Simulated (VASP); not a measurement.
# CoO (Fm-3m) in VASP: notebook

The runs below take CoO through relaxation of cell and atoms, with PBE+U.

Program: VASP 6.6.1. These are calculated values, not measurements. Logs are shortened: lines on timing, memory, paths and dates and some standing lists are left out, and cuts for length are marked.

**1. Starting point**

The structure is cubic, space group Fm-3m (No. 225). Conventional cell: a = 4.263 Å, b = 4.263 Å, c = 4.263 Å, α = 90.00°, β = 90.00°, γ = 90.00°. Co (site symmetry m-3m) has 6 O at 2.13 Å as nearest neighbours. Around O (site symmetry m-3m) lie 6 Co at 2.13 Å.

The cell was built by a generator and needn't be a form met in nature.

**2. Relaxation of cell and atoms, PBE+U, collinear spin, ferromagnetic start**

Contents of INCAR:

```
PREC = Accurate
ENCUT = 600
EDIFF = 1E-6
ISMEAR = 0
SIGMA = 0.03
LREAL = False
LASPH = True
NELM = 150
ALGO = Normal
ISIF = 3
LWAVE = False
LCHARG = False
ISPIN = 2
MAGMOM = 3 0
LORBIT = 11
LMAXMIX = 4
LDAU = True
LDAUTYPE = 2
LDAUL = 2 -1
LDAUU = 3.32 0
LDAUJ = 0 0
LDAUPRINT = 1
GGA = PE
IBRION = 2
NSW = 90
EDIFFG = -0.01
AMIX = 0.2
BMIX = 1E-4
AMIX_MAG = 0.8
BMIX_MAG = 1E-4
```

Contents of KPOINTS:

```
Automatic mesh
0
Gamma
  12 12 12
```

Contents of POSCAR:

```
CoO
1.0
    0.0000000000      2.1315000000      2.1315000000
    2.1315000000      0.0000000000      2.1315000000
    2.1315000000      2.1315000000      0.0000000000
Co O
1 1
Direct
    0.0000000000      0.0000000000      0.0000000000
    0.5000000000      0.5000000000      0.5000000000
```

Potentials or basis: VASP PAW PBE potentials, release 64 (Co, O).

Started as:

```console
> cat potpaw_PBE.64/Co/POTCAR potpaw_PBE.64/O/POTCAR > POTCAR
> mpirun -np 1 vasp_std > vasp.out
```

OUTCAR:

```text
PREC = Accurate
   ENCUT = 600
   EDIFF = 1E-6
   ISMEAR = 0
   LREAL = False
   LASPH = True
   NELM = 150
   ISIF = 3
   ISPIN = 2
   LORBIT = 11
   GGA = PE
   IBRION = 2
   NSW = 90
   EDIFFG = -0.01
   AMIX = 0.2
   AMIX_MAG = 0.8

 ion  position               nearest neighbor table
   1  0.000  0.000  0.000-   2 2.13   2 2.13   2 2.13   2 2.13   2 2.13   2 2.13
   2  0.500  0.500  0.500-   1 2.13   1 2.13   1 2.13   1 2.13   1 2.13   1 2.13

  LATTYP: Found a face centered cubic cell.
 ALAT       =     4.2630000000

  Lattice vectors:

 A1 = (   0.0000000000,   2.1315000000,   2.1315000000)
 A2 = (   2.1315000000,   0.0000000000,   2.1315000000)
 A3 = (   2.1315000000,   2.1315000000,   0.0000000000)

Analysis of symmetry for initial positions (statically):
=====================================================================
 Subroutine PRICEL returns:
 Original cell was already a primitive cell.

 Routine SETGRP: Setting up the symmetry group for a
 face centered cubic supercell.

 Subroutine GETGRP returns: Found 48 space group operations
 (whereof 48 operations were pure point group operations)
 out of a pool of 48 trial point group operations.

The static configuration has the point symmetry O_h .

Analysis of symmetry for dynamics (positions and initial velocities):
=====================================================================
 Subroutine PRICEL returns:
 Original cell was already a primitive cell.

 Routine SETGRP: Setting up the symmetry group for a
 face centered cubic supercell.

 Subroutine GETGRP returns: Found 48 space group operations
 (whereof 48 operations were pure point group operations)
 out of a pool of 48 trial point group operations.

The dynamic configuration has the point symmetry O_h .

Analysis of structural, dynamic, and magnetic symmetry:
=====================================================================
 Subroutine PRICEL returns:
 Original cell was already a primitive cell.

 Routine SETGRP: Setting up the symmetry group for a
 face centered cubic supercell.

 Subroutine GETGRP returns: Found 48 space group operations
 (whereof 48 operations were pure point group operations)
 out of a pool of 48 trial point group operations.

The overall configuration has the point symmetry O_h .

 Subroutine INISYM returns: Found 48 space group operations
 (whereof 48 operations are pure point group operations),
 and found     1 'primitive' translations

----------------------------------------------------------------------------------------

                                     Primitive cell

  volume of cell :      19.3681

  direct lattice vectors                    reciprocal lattice vectors
     0.000000000  2.131500000  2.131500000    -0.234576589  0.234576589  0.234576589
     2.131500000  0.000000000  2.131500000     0.234576589 -0.234576589  0.234576589
     2.131500000  2.131500000  0.000000000     0.234576589  0.234576589 -0.234576589

  length of vectors
     3.014396208  3.014396208  3.014396208     0.406298571  0.406298571  0.406298571

  position of ions in fractional coordinates (direct lattice)
     0.000000000  0.000000000  0.000000000
     0.500000000  0.500000000  0.500000000

  ion indices of the primitive-cell ions
   primitive index   ion index
                 1           1
                 2           2

----------------------------------------------------------------------------------------

 KPOINTS: Automatic mesh

Automatic generation of k-mesh.
 Grid dimensions read from file:
 generate k-points for:   12   12   12

 Generating k-lattice:

  Cartesian coordinates                     Fractional coordinates (reciprocal lattice)
    -0.019548049  0.019548049  0.019548049     0.083333333  0.000000000  0.000000000
     0.019548049 -0.019548049  0.019548049     0.000000000  0.083333333  0.000000000
     0.019548049  0.019548049 -0.019548049     0.000000000  0.000000000  0.083333333

  Length of vectors
     0.033858214  0.033858214  0.033858214

  Shift w.r.t. Gamma in fractional coordinates (k-lattice)
     0.000000000  0.000000000  0.000000000

 Subroutine IBZKPT returns following result:
 ===========================================

 Found     72 irreducible k-points:

 Following reciprocal coordinates:
            Coordinates               Weight
  0.000000  0.000000  0.000000      1.000000
  0.083333  0.000000  0.000000      8.000000
  0.166667  0.000000  0.000000      8.000000
  0.250000  0.000000  0.000000      8.000000
  0.333333  0.000000  0.000000      8.000000
  0.416667  0.000000  0.000000      8.000000
[... 16 lines left out ...]
  0.500000  0.166667  0.000000     24.000000
 -0.416667  0.166667  0.000000     24.000000
 [... further k-points ...]
   k-points           NKPTS =     72   k-points in BZ     NKDIM =     72   number of bands    NBANDS=     13
   number of dos      NEDOS =    301   number of ions     NIONS =      2
   total plane-waves  NPLWV =  13824
   dimension x,y,z NGX =    24 NGY =   24 NGZ =   24
   dimension x,y,z NGXF=    48 NGYF=   48 NGZF=   48
   ions per type =               1   1
   NGX,Y,Z   is equivalent  to a cutoff of  13.24, 13.24, 13.24 a.u.
   NGXF,Y,Z  is equivalent  to a cutoff of  26.47, 26.47, 26.47 a.u.
 SYSTEM =  unknown system
   PREC   = accura    normal or accurate (medium, high low for compatibility)
   ISTART =      0    job   : 0-new  1-cont  2-samecut
   ICHARG =      2    charge: 1-file 2-atom 10-const
   ISPIN  =      2    spin polarized calculation?
   LNONCOLLINEAR =      F non collinear calculations
   LSORBIT =      F    spin-orbit coupling
   LASPH  =      T    aspherical Exc in radial PAW
   ENCUT  =  600.0 eV  44.10 Ry    6.64 a.u.   6.02  6.02  6.02*2*pi/ulx,y,z
   NELM   =    150;   NELMIN=  2; NELMDL= -5     # of ELM steps
   EDIFF  = 0.1E-05   stopping-criterion for ELM
   LREAL  =      F    real-space projection
   EDIFFG = -.1E-01   stopping-criterion for IOM
   NSW    =     90    number of steps for IOM
   IBRION =      2    ionic relax: 0-MD 1-quasi-New 2-CG
   NFREE  =      1    steps in history (QN), initial steepest desc. (CG)
   ISIF   =      3    stress and relaxation
   ISYM   =      2    0-nonsym 1-usesym 2-fastsym
   POTIM  = 0.5000    time-step for ionic-motion
   TEBEG  =    0.0;   TEEND  =   0.0 temperature during run
   PSTRESS=    0.0 pullay stress
   NELECT =      15.0000    total number of electrons
   NUPDOWN=      -1.0000    fix difference up-down
   EMIN   =  10.00;   EMAX   =-10.00  energy-range for DOS
   EFERMI =   0.00;   METHOD = LEGACY
   ISMEAR =     0;   SIGMA  =   0.03  broadening in eV -4-tet -1-fermi 0-gaus
   EFERMI_NEDOS =   21; number of points for ismear=-14 and -15
   IALGO  =     38    algorithm
   IMIX   =      4    mixing-type and parameters
     AMIX     =   0.20;   BMIX     =  0.00
     AMIX_MAG =   0.80;   BMIX_MAG =  0.00
  volume/ion in A,a.u.               =       9.68        65.35
  Fermi-wavevector in a.u.,A,eV,Ry     =   1.503407  2.841027 30.752334  2.260233
  Thomas-Fermi vector in A             =   2.614521
   LORBIT       =     11    0 simple, 1 ext, 2 COOP (PROOUT), +10 PAW based schemes
 LDA+U is selected, type is set to LDAUTYPE =  2
   angular momentum for each species LDAUL =     2   -1
   U (eV)           for each species LDAUU =   3.3  0.0
   J (eV)           for each species LDAUJ =   0.0  0.0
   GGA     = PE    functional components
   LHFCALC =     F    Hartree Fock is set to
   AEXX    =    0.0000 exact exchange contribution
   IVDW    =     0    specifies the selected vdW correction
   LEPSILON=     F    determine dielectric tensor
   LRPA    =     F    only Hartree local field effects (RPA)
 conjugate gradient relaxation of ions
 spin polarized calculation
 Gauss-broadening in eV      SIGMA  =   0.03
  energy-cutoff  :      600.00
  volume of cell :       19.37
 maximum number of plane-waves:       661
   NGX = 13   NGY = 13   NGZ = 13

--------------------------------------- Ionic step        1  -------------------------------------------

 number of electron      15.0000007 magnetization       3.0000172

 Free energy of the ion-electron system (eV)
  ---------------------------------------------------
  ext. energy  EPLUGINS =         0.00000000
  ---------------------------------------------------
  free energy    TOTEN  =       -11.29213721 eV

  energy without entropy =      -11.29003874  energy(sigma->0) =      -11.29108798

------------------------ aborting loop because EDIFF is reached ----------------------------------------

  FORCE on cell =-STRESS in cart. coord.  units (eV):
  Direction    XX          YY          ZZ          XY          YZ          ZX
  --------------------------------------------------------------------------------------
  -------------------------------------------------------------------------------------
  Total       -0.2902982     -0.2902982     -0.2902982     -0.0000000     -0.0000000      0.0000000
  in kB      -24.0142472    -24.0142472    -24.0142472     -0.0000000     -0.0000000      0.0000000
  external PRESSURE =     -24.0142472 kB  Pullay stress =       0.0000000 kB
[... 53 lines left out ...]
  FREE ENERGIE OF THE ION-ELECTRON SYSTEM (eV)
  ---------------------------------------------------
  free  energy   TOTEN  =       -11.2935015293 eV

  energy  without entropy=      -11.2914596154  energy(sigma->0) =      -11.29248057

atom =   1  type =  1  l = 2

 onsite density matrix

spin component  1

  0.9685  0.0000  0.0000 -0.0000 -0.0000
  0.0000  0.9685  0.0000  0.0000  0.0000
  0.0000  0.0000  1.0135 -0.0000  0.0000
 -0.0000  0.0000 -0.0000  0.9685 -0.0000
 -0.0000  0.0000  0.0000 -0.0000  1.0135

spin component  2

  0.6538 -0.0000  0.0000  0.0000 -0.0000
 -0.0000  0.6538  0.0000  0.0000 -0.0000
  0.0000  0.0000  0.1397  0.0000 -0.0000
  0.0000  0.0000  0.0000  0.6538  0.0000
 -0.0000 -0.0000 -0.0000  0.0000  0.1397

 occupancies and eigenvectors

  o =  0.1397  v =  0.0000  0.0000  0.0000  0.0000  0.0000  0.0000  0.0000  1.0000  0.0000  0.0069      0.0000  0.0000  0.0000  0.0000  0.0000  0.0000  0.0000  0.0000  0.0000  0.0000
  o =  0.1397  v =  0.0000  0.0000  0.0000  0.0000  0.0000  0.0000  0.0000 -0.0069 -0.0000  1.0000      0.0000  0.0000  0.0000  0.0000  0.0000  0.0000  0.0000  0.0000  0.0000  0.0000
  o =  0.6538  v =  0.0000  0.0000  0.0000  0.0000  0.0000  0.0000  0.9382  0.0000 -0.3461 -0.0000      0.0000  0.0000  0.0000  0.0000  0.0000  0.0000  0.0000  0.0000  0.0000  0.0000
  o =  0.6538  v =  0.0000  0.0000  0.0000  0.0000  0.0000  0.0000 -0.3461 -0.0000 -0.9382 -0.0000      0.0000  0.0000  0.0000  0.0000  0.0000  0.0000  0.0000  0.0000  0.0000  0.0000
  o =  0.6538  v =  0.0000  0.0000  0.0000  0.0000  0.0000  1.0000  0.0000  0.0000  0.0000  0.0000      0.0000  0.0000  0.0000  0.0000  0.0000  0.0000  0.0000  0.0000  0.0000  0.0000
  o =  0.9685  v =  1.0000  0.0000  0.0000  0.0000  0.0000  0.0000  0.0000  0.0000  0.0000  0.0000      0.0000  0.0000  0.0000  0.0000  0.0000  0.0000  0.0000  0.0000  0.0000  0.0000
  o =  0.9685  v =  0.0000  0.9869 -0.0000 -0.1616  0.0000  0.0000  0.0000  0.0000  0.0000  0.0000      0.0000  0.0000  0.0000  0.0000  0.0000  0.0000  0.0000  0.0000  0.0000  0.0000
  o =  0.9685  v =  0.0000  0.1616 -0.0000  0.9869 -0.0000  0.0000  0.0000  0.0000  0.0000  0.0000      0.0000  0.0000  0.0000  0.0000  0.0000  0.0000  0.0000  0.0000  0.0000  0.0000
  o =  1.0135  v =  0.0000 -0.0000 -0.9715 -0.0000  0.2369  0.0000  0.0000  0.0000  0.0000  0.0000      0.0000  0.0000  0.0000  0.0000  0.0000  0.0000  0.0000  0.0000  0.0000  0.0000
  o =  1.0135  v =  0.0000 -0.0000  0.2369  0.0000  0.9715  0.0000  0.0000  0.0000  0.0000  0.0000      0.0000  0.0000  0.0000  0.0000  0.0000  0.0000  0.0000  0.0000  0.0000  0.0000

--------------------------------------- Ionic step        3  -------------------------------------------

 number of electron      15.0000005 magnetization       3.0000000

 Free energy of the ion-electron system (eV)
  ---------------------------------------------------
  ext. energy  EPLUGINS =         0.00000000
  ---------------------------------------------------
  free energy    TOTEN  =       -11.29413112 eV

  energy without entropy =      -11.29207130  energy(sigma->0) =      -11.29310121

 E-fermi :   7.5387     XC(G=0): -12.4531

 val. band max:        7.5342119214   @ k =  -0.2500   0.2500   0.0833
 cond. band min:       7.5412188264   @ k =   0.4167   0.1667   0.0833
 fundamental gap:      0.0070069050
 Fermi energy:         7.5387123606

 spin component 1

 k-point     1 :       0.0000    0.0000    0.0000
  band No.  band energies     occupation
      1     -12.0639      1.00000
      2       2.9029      1.00000
      3       2.9029      1.00000
      4       3.3474      1.00000
      5       3.3474      1.00000
      6       3.3474      1.00000
      7       5.0924      1.00000
      8       5.0924      1.00000
      9       5.0924      1.00000
     10       9.1871      0.00000
     11      25.0161      0.00000
     12      25.3511      0.00000
     13      25.3511      0.00000
[... 785 lines left out ...]
  FREE ENERGIE OF THE ION-ELECTRON SYSTEM (eV)
  ---------------------------------------------------
  free  energy   TOTEN  =       -11.2941311216 eV

  energy  without entropy=      -11.2920712977  energy(sigma->0) =      -11.29310121

 reached required accuracy - stopping structural energy minimisation

 total charge

# of ion       s       p       d       tot
------------------------------------------
    1        0.300   0.370   7.147   7.817
    2        1.549   3.455   0.000   5.004
--------------------------------------------------
tot          1.849   3.825   7.147  12.821

 magnetization (x)

# of ion       s       p       d       tot
------------------------------------------
    1        0.021   0.018   2.691   2.729
    2        0.024   0.235   0.000   0.259
--------------------------------------------------
tot          0.045   0.253   2.691   2.988
```

It took 47 s on 1 thread of AMD EPYC 9R45 (Zen 5), shared host; peak memory 0.15 GiB.

What came out:

```yaml
Free_energy: -11.2941 eV
Relaxed_volume: 9.55 Å³/atom
Relaxed_cell: a = 3.001 Å, b = 3.001 Å, c = 3.001 Å, α = 60.00°, β = 60.00°, γ = 60.00°
Space_group_after_relaxing_to_0.05_Å: Fm-3m (No. 225)
Energy_gained_by_relaxing: 1.0 meV/atom
Ionic_steps: 3
Pressure_after_relaxing: 0.0 GPa
Band_gap_on_the_k_mesh: none (metal or under the smearing width)
Net_moment: 3.00 μB per cell
Site_moments: Co +2.73; O +0.26 μB
Valence_electrons_inside_the_program's_atomic_spheres: Co 7.82; O 5.00
```

Step by step:
```
step  energy change (eV)  largest force (eV/Å)  pressure (GPa)  volume (Å³)
   1              0.0000                0.0000           -2.40        19.37
   2             -0.0014                0.0000            1.44        18.96
   3             -0.0020                0.0000           -0.05        19.11
```

Final structure:
```cif
data_structure
_symmetry_space_group_name_H-M 'P 1'
_symmetry_Int_Tables_number 1
_cell_length_a 3.0008
_cell_length_b 3.0008
_cell_length_c 3.0008
_cell_angle_alpha 60.000
_cell_angle_beta 60.000
_cell_angle_gamma 60.000
_cell_volume 19.11
loop_
_atom_site_label
_atom_site_type_symbol
_atom_site_fract_x
_atom_site_fract_y
_atom_site_fract_z
_atom_site_occupancy
Co1 Co 0.00000 0.00000 0.00000 1
O1 O 0.50000 0.50000 0.50000 1
```

Eigenvalues of the final occupation matrices:
| site | spin | trace | eigenvalues |
| --- | --- | --- | --- |
| site 1 d | 1 | 4.93 | 0.97 0.97 0.97 1.01 1.01 |
| site 1 d | 2 | 2.24 | 0.14 0.14 0.65 0.65 0.65 |

Caveat: a cell with one magnetic atom can't hold antiferromagnetic order, which such compounds often take.

**3. Relaxation of cell and atoms, PBE+U, collinear spin, ferromagnetic start**

This run uses another cell than the first one, of 9.55 Å³/atom, 0.987 times its volume.

Edit INCAR of step 2 so:

```diff
@@ -2,3 +2,3 @@
 ENCUT = 600
-EDIFF = 1E-6
+EDIFF = 1E-7
 ISMEAR = 0
@@ -25,3 +25,3 @@
 NSW = 90
-EDIFFG = -0.01
+EDIFFG = -0.005
 AMIX = 0.2
```

KPOINTS is that of step 2.

Contents of POSCAR:

```
CoO                                     
1.0
   -0.0000000000      2.1218731822      2.1218731822
    2.1218731822     -0.0000000000      2.1218731822
    2.1218731822      2.1218731822      0.0000000000
  Co              O             
     1     1
Direct
     0.0000000000000000    0.0000000000000000    0.0000000000000000
     0.5000000000000000    0.5000000000000000    0.5000000000000000
```

Potentials or basis: VASP PAW PBE potentials, release 64 (Co, O).

Started as:

```console
> cat potpaw_PBE.64/Co/POTCAR potpaw_PBE.64/O/POTCAR > POTCAR
> mpirun -np 1 vasp_std > vasp.out
```

Run time: 27 s. Hardware: 1 thread of AMD EPYC 9R45 (Zen 5), shared host; peak memory 0.14 GiB.

The run converged. Its results:

| Item | Value |
| --- | --- |
| Free energy | -11.2935 eV |
| Pressure after relaxing | 0.0 GPa |
| Band gap on the k mesh | none (metal or under the smearing width) |
| Net moment | 3.00 μB per cell |
| Site moments | Co +2.73; O +0.26 μB |
| Valence electrons inside the program's atomic spheres | Co 7.82; O 5.00 |

Final structure:
```
Co O
1.0
     0.00000    2.12187    2.12187
     2.12187    0.00000    2.12187
     2.12187    2.12187    0.00000
Co O
1 1
Direct
  0.00000 0.00000 0.00000
  0.50000 0.50000 0.50000
```

Levels at points of the mesh, in eV from the Fermi level:
Spin up:
| k point | band 7 | band 8 | band 9 | band 10 | band 11 | band 12 |
| --- | --- | --- | --- | --- | --- | --- |
| (0.00, 0.00, 0.00) | -2.45 | -2.45 | -2.45 | 1.65 | 17.48 | 17.81 |
| (0.50, 0.00, 0.00) | -2.63 | -0.14 | -0.14 | 5.67 | 10.01 | 14.03 |
| (0.50, 0.50, 0.00) | -3.70 | -3.26 | -3.26 | 6.43 | 10.55 | 11.45 |
Spin down:
| k point | band 3 | band 4 | band 5 | band 6 | band 7 | band 8 | band 9 | band 10 |
| --- | --- | --- | --- | --- | --- | --- | --- | --- |
| (0.00, 0.00, 0.00) | -1.95 | -1.95 | -1.16 | -1.16 | -1.16 | 1.74 | 1.74 | 2.17 |
| (0.50, 0.00, 0.00) | -3.81 | -3.81 | -0.11 | -0.11 | 0.21 | 4.17 | 4.17 | 5.92 |
| (0.50, 0.50, 0.00) | -3.23 | -3.23 | -2.24 | 0.05 | 0.05 | 2.24 | 2.66 | 7.37 |

Eigenvalues of the final occupation matrices:
| site | spin | trace | eigenvalues |
| --- | --- | --- | --- |
| site 1 d | 1 | 4.93 | 0.97 0.97 0.97 1.01 1.01 |
| site 1 d | 2 | 2.24 | 0.14 0.14 0.65 0.65 0.65 |

Caveat: the relaxation stopped at its first step, so nothing moved; a cell with one magnetic atom can't hold antiferromagnetic order, which such compounds often take. The state reached can hang on the start; a lower one may exist.
